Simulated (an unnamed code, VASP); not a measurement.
One calculation of ZrSe2, two programs

The input INCAR:

```
  PREC = Accurate
  ENCUT = 520
  EDIFF = 1E-6
  ISMEAR = 0
  SIGMA = 0.04
  LREAL = F
  LASPH = T
  NELM = 100
  ALGO = Fast
  ISIF = 2
  LWAVE = F
  LCHARG = T
  LDIPOL = T
  IDIPOL = 3
  DIPOL = 0.5 0.5 0.347
  GGA = PE
  IVDW = 12
  LELF = T
  LVHAR = T
  LVACPOTAV = T
  NBANDS = 19
```

The input KPOINTS:

```
regular mesh
0
Gamma
  12 12 1
```

POSCAR

```
ZrSe2
1.0
    3.8736717499      0.0000000000      0.0000000000
   -1.9368358749      3.3546981414      0.0000000000
    0.0000000000      0.0000000000     26.5600000000
Se Zr
2 1
Direct
    0.3333333333      0.6666666667      0.2892445483
    0.6666666667      0.3333333333      0.4049586155
    0.0000000000      0.0000000000      0.3471822580
```

Input for the unnamed code:

```yaml
crystal:
  lattice:
    - [3.8736717499, 0.0, 0.0]
    - [-1.9368358749, 3.3546981414, 0.0]
    - [0.0, 0.0, 26.56]
  atoms:
    - { symbol: Se, position: [0.3333333333, 0.6666666667, 0.2892445483] }
    - { symbol: Zr, position: [0.0, 0.0, 0.347182258] }
    - { symbol: Se, position: [0.6666666667, 0.3333333333, 0.4049586155] }
basis:
  ecutwfc: 420
kpoints:
  mp_grid: { grid: [12, 12, 1] }
hamiltonian:
  xc: pbe
  dispersion: d3bj
  pseudopotentials: { kind: paw, paw: { folder: soft_1 } }
scf:
  occupations: { method: gaussian, width: 0.04 }
  n_extra_bands: 7
  max_iter: 160
output:
  forces: true
  eigenvalues: true
  write_density: true
  write_potential: true
  elf: true
  volumetric_format: npy
efield:
  axis: 3
  dipole_correction: true
```

Alike in both runs: task single point; functional PBE; dispersion D3(BJ); k mesh 12 × 12 × 1; occupations gaussian, width 0.04 eV; no spin polarisation.

|  | VASP | unnamed code |
| --- | --- | --- |
| version | VASP 6.6.1 | unnamed code |
| potentials or method | VASP PAW PBE potentials, release 64 (Se, Zr_sv) | scalar-relativistic, plane waves, PAW |
| plane-wave cutoff (eV) | 520 | 420 |
| valence electrons in the cell | 24 | 44 |

|  | VASP | unnamed code | unnamed code less VASP |
| --- | --- | --- | --- |
| gap on the k mesh at the Fermi level (eV) | 0.75 | 0.75 | +0.001 |
| least direct gap on the mesh (eV) | 1.17 | 1.18 | +0.002 |
| rms of the force components (eV/Å) | 0.022 | 0.016 | -0.0061 |

The functional is the same, so the differences come from potentials, cutoffs and numerics. The two sets of potentials don't hold the same shells in valence. The unnamed code warned: «xc_potential_rough_in_thin_density».

As with any semilocal functional, this PBE gap is likely too small.

How long it took:

- unnamed code: 11 s of wall time on 2 threads of an Intel Xeon Platinum 8259CL (Skylake/Cascade Lake), started by `dft run input.yaml --threads 2 --pin off --max-ram 5120MiB --backend cpu --events-out ev --progress --plain --runs-dir out`.

Each time is that of a single run on a shared host, so it is rough. A run may also have computed things that aren't shown. The unnamed code was a development build. These times show the scale of the cost.
